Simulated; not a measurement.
# Cu started on a Ti site in rutile TiO2, 72 atoms, charge −3

All numbers come from an electronic-structure code (PAW, plane waves, no spin–orbit coupling) at the single k point (¼, ¼, ¼) without its symmetry partners. The atoms were relaxed with PBEsol in a fixed cell; other functionals are single points on those atoms unless said otherwise. The valence top and gap of the host come from its small cell on a dense mesh, with the band extrema sought between the mesh points, lined up by the mean potential, PBEsol gap 1.87 eV, HSE06 gap 3.40 eV. The charge correction uses an assumed dielectric constant of 100.

Cell: a = 9.183 Å, b = 9.183 Å, c = 8.817 Å, α = 90.00°, β = 90.00°, γ = 90.00°.

Nearest atoms after relaxation, from the placed atom (for vacancies from the middle of the vacant sites): O at 2.01 Å, O at 2.01 Å, O at 2.09 Å, O at 2.09 Å, O at 2.10 Å, O at 2.10 Å, Ti at 2.91 Å, Ti at 2.91 Å.

Chemical potentials μ are those of reference phases of the elements at zero temperature by the same functional (the usual solids, diamond for C, grey Sn, and the molecules H2, N2, O2, F2, Cl2, Br2 and S8).

```
functional  E(defect) − E(host) − Σ nμ + q·E_VBM (eV)  monopole (eV)  alignment (eV)  formation energy at E_F = VBM (eV)  moment (μB)             wall time, shared host
    PBEsol                                      11.22           0.20            0.04                               11.46  0 (no spin)  11 s on NVIDIA GB300 (relaxation)
     HSE06                                      14.81           0.20            0.17                               15.18  0 (no spin)               28 s on NVIDIA GB300
```

HSE06 one-electron levels near the gap (the ten most localised at most), from the host's valence top, not corrected for the charge's images:

| level (eV) | spin | filling | atoms sharing it | element of the atom with most weight |
| --- | --- | --- | --- | --- |
| -0.20 | both | 2.00 | 49.5 | spread |
| 0.74 | both | 2.00 | 1.3 | Cu |
| 0.81 | both | 2.00 | 1.4 | Cu |
| 0.86 | both | 2.00 | 1.4 | Cu |
| 2.02 | both | 2.00 | 2.2 | Cu |
| 2.13 | both | 2.00 | 2.2 | Cu |
| 3.51 | both | 0.00 | 13.5 | Ti |
| 3.55 | both | 0.00 | 19.4 | Ti |

All elements are taken at their own reference at once; growth conditions shift these energies, within the limits that competing phases set.

The runs had no spin; a d shell or close levels can favour a state with a moment.

One k point and a cell of this size can leave errors of several tenths of an eV in such numbers.
